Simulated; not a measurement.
## Zr3TiGe8: rattling a relaxed structure

It was reached by relaxing an invented guess, and it needn't be the stable form of this composition.

All numbers below come from DFT PBE, scalar-relativistic, plane waves, PAW. Cutoff 420 eV; k points 6×6×8 on the computed 12-atom cell (Γ-centred); Gaussian smearing, width 0.10 eV; no spin polarisation.

The cell below (12 atoms, space group C222 (No. 21)) is relaxed within its symmetry.

```
CELL_PARAMETERS angstrom
4.47259 -4.56609 0.00000
4.47259 4.56609 0.00000
0.00000 0.00000 5.23794
ATOMIC_POSITIONS crystal
Zr 0.00000 0.00000 0.00000
Zr 0.50000 0.00000 0.24881
Zr 0.00000 0.50000 0.75119
Ti 0.50000 0.50000 0.50000
Ge 0.83320 0.83320 0.50000
Ge 0.33904 0.33904 0.00000
Ge 0.16680 0.16680 0.50000
Ge 0.66096 0.66096 0.00000
Ge 0.65986 0.17019 0.74505
Ge 0.17019 0.65986 0.25495
Ge 0.34014 0.82981 0.74505
Ge 0.82981 0.34014 0.25495
```

For the test it was strained at random (σ = 1.5 % a component), the atoms were moved at random (σ = 0.05 Å), and all was relaxed again on a coarse 4×4×4 mesh (in the run’s order of axes) with 0.20 eV smearing, with no symmetry imposed.

Problem. What happens?

Solution. It returns, within 1 meV/atom of the unmoved cell on that mesh and with the same symmetry when read at 0.1 Å. No instability shows in this cell; modes of other wave vectors, which need another repeat, aren't tested.

Wall time of the runs with 12 atoms in the input, where recorded: PBE single point, 6.2 s; PBE cell relaxation (2 runs), 81 s to 3 min each. They ran on 4 threads of Intel Xeon Platinum 8488C (Sapphire Rapids). Each time covers all that its run computed. The hosts were shared with other jobs. The program was a development build.
